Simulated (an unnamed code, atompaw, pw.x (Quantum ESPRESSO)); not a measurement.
**From atom to crystal: PAW (atompaw) potential for Si (Z = 14)**

atompaw 4.2.0.5 input, output lines left out:

```
Si 14
GGA-PBE scalarrelativistic loggrid 1500 logderivrange -3 5 201
3 3 0 0 0 0
3 1 2
0 0 0
c
c
v
c
v
2
2.80 2.65 2.20 2.15
y
-0.15
n
y
0.9
n
y
0.45
y
1.8
n
custom polynom vanderbiltortho sinc
3 0 troulliermartins
2.80
2.80
2.80
2.70
2.80
2.80
```

Crystal test: diamond Si in pw.x 7.5, no spin, 8³ k-points, Fermi–Dirac smearing 0.01 Ry, cutoffs 40/400 Ry. The lattice is a test structure that the element need not adopt, and mesh and smearing are coarse.

pw.x input:

```
&control
  calculation='scf', prefix='x', pseudo_dir='./', outdir='./tmp', tstress=.true., disk_io='none'
/
&system
  ibrav=0, nat=2, ntyp=1, ecutwfc=40, ecutrho=400, nbnd=11,
  occupations='smearing', smearing='fd', degauss=0.01
/
&electrons
  conv_thr=1e-09, mixing_beta=0.4, electron_maxstep=70
/
ATOMIC_SPECIES
Si 1.0 Si.UPF
CELL_PARAMETERS angstrom
  0.00000000 2.73520428 2.73520428
  2.73520428 0.00000000 2.73520428
  2.73520428 2.73520428 0.00000000
ATOMIC_POSITIONS crystal
Si 0.0000 0.0000 0.0000
Si 0.2500 0.2500 0.2500
K_POINTS automatic
8 8 8 0 0 0
```

```bash
pw.x < Si.scf.in > Si.scf.out
```

How does the run end?

It converges; the pressure is -0.12 GPa against -0.05 GPa from all-electron LAPW. The largest radius (2.80 bohr) exceeds half the bond length (2.24 bohr), so the spheres overlap, which is one possible source of error among others. The log shows:

```
     scf convergence threshold =      1.0E-09
     Exchange-correlation= SLA PW PBX PBC
     number of k points=    29  Fermi-Dirac smearing, width (Ry)=  0.0100
     iteration #  1     ecut=    40.00 Ry     beta= 0.40
     total energy              =     -93.45099081 Ry
     estimated scf accuracy    <       0.05697136 Ry
     iteration #  2     ecut=    40.00 Ry     beta= 0.40
     total energy              =     -93.45012383 Ry
     estimated scf accuracy    <       0.01723305 Ry
     iteration #  3     ecut=    40.00 Ry     beta= 0.40
     total energy              =     -93.45120423 Ry
     estimated scf accuracy    <       0.00048298 Ry
     iteration #  4     ecut=    40.00 Ry     beta= 0.40
     total energy              =     -93.45135095 Ry
     estimated scf accuracy    <       0.00002305 Ry
     iteration #  5     ecut=    40.00 Ry     beta= 0.40
     total energy              =     -93.45136153 Ry
     estimated scf accuracy    <       0.00000149 Ry
     iteration #  6     ecut=    40.00 Ry     beta= 0.40
     total energy              =     -93.45136198 Ry
     estimated scf accuracy    <       0.00000070 Ry
     iteration #  7     ecut=    40.00 Ry     beta= 0.40
     total energy              =     -93.45136205 Ry
     estimated scf accuracy    <          1.2E-09 Ry
     iteration #  8     ecut=    40.00 Ry     beta= 0.40
     the Fermi energy is     6.1642 ev
!    total energy              =     -93.45136205 Ry
     estimated scf accuracy    <          1.4E-10 Ry
     smearing contrib. (-TS)   =      -0.00027513 Ry
     The total energy is F=E-TS. E is the sum of the following terms:
     one-electron contribution =       5.62648671 Ry
     hartree contribution      =       1.15908754 Ry
     xc contribution           =      -4.86345588 Ry
     ewald contribution        =     -16.67485408 Ry
     one-center paw contrib.   =     -78.69835122 Ry
     convergence has been achieved in   8 iterations
          total   stress  (Ry/bohr**3)                   (kbar)     P=       -1.23
     Message from routine punch:
     Nothing written, as per user request (disk_io='none')
```

Time and hardware: one of the runs behind this, made with atompaw, took 2.4 s (wall time) on one thread of Intel Xeon Platinum 8124M. Command: `atompaw < Si.input > Si.log`. The host was shared, so the time is rough.
